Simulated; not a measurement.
The calculation used DFT PBE, scalar-relativistic, plane waves, PAW. All cells share a 420 eV cutoff and Γ-centred k meshes spaced at most about 0.3 Å⁻¹ (about 0.25 or finer for metals, 2π included). No spin polarisation.

These are static total energies at zero pressure.

Compare these two cells of In3S2, each relaxed at this level.

A. Space group P4/mmm (No. 123), tetragonal, a = 6.254 Å, c = 4.942 Å. In on a site of symmetry mmm has 2 S at 2.47 Å and 2 In at 3.13 Å; around In on a site of symmetry 4/mmm lie 4 In at 3.13 Å; S is surrounded by 2 In at 2.47 Å.

B. Space group P6/mmm (No. 191), hexagonal, a = 5.476 Å, c = 10.624 Å. In on a site of symmetry 3m is surrounded by 1 S at 2.59 Å and 6 In at 3.16–3.17 Å; around In on a site of symmetry 6mm lie 1 S at 2.51 Å, 1 S at 2.80 Å and 6 In at 3.17 Å; S on a site of symmetry 6/mmm is surrounded by 2 In at 2.51 Å; S on a site of symmetry -6m2 has 2 In at 2.59 Å and 6 S at 3.16 Å; S on a second site of symmetry 6/mmm has 2 In at 2.80 Å and 6 S at 3.16 Å.

Task: Which form is favoured at zero pressure, and by what margin per atom?

Result: A is lower, by 30 meV/atom. A has space group P4/mmm (No. 123), 38.7 Å³/atom and no gap on its mesh; B has space group P6/mmm (No. 191), 27.6 Å³/atom and no gap. Counting S atoms around In (those within 1.25 times the shortest such distance or 1.15 times the sum of covalent radii; a plus sign parts nearer from farther groups; the shortest distance is added where it is long for a bond; a slash parts the counts of unlike sites), A has In 2/8 from 4.0 Å and B has In 1/1+1. The lower one is the more open, so pressure narrows the difference. Even the lower one lies +0.17 eV/atom against the reference forms of the elements (uncorrected), so neither is stable at this level. Both come from invented guesses. The lowest form computed isn't among them: it has space group P4/mmm (No. 123), 27.9 Å³/atom and lies 119 meV/atom below the best shown.

For metals, differences of a few meV/atom aren't resolved. In P4/mmm an odd number of electrons in the primitive cell allows no gap without spin; a larger cell or a magnetic state could open one. Cells relaxed within their symmetry can be saddle points. Some candidate types were left out of the draw beforehand, so a known form may be missing.
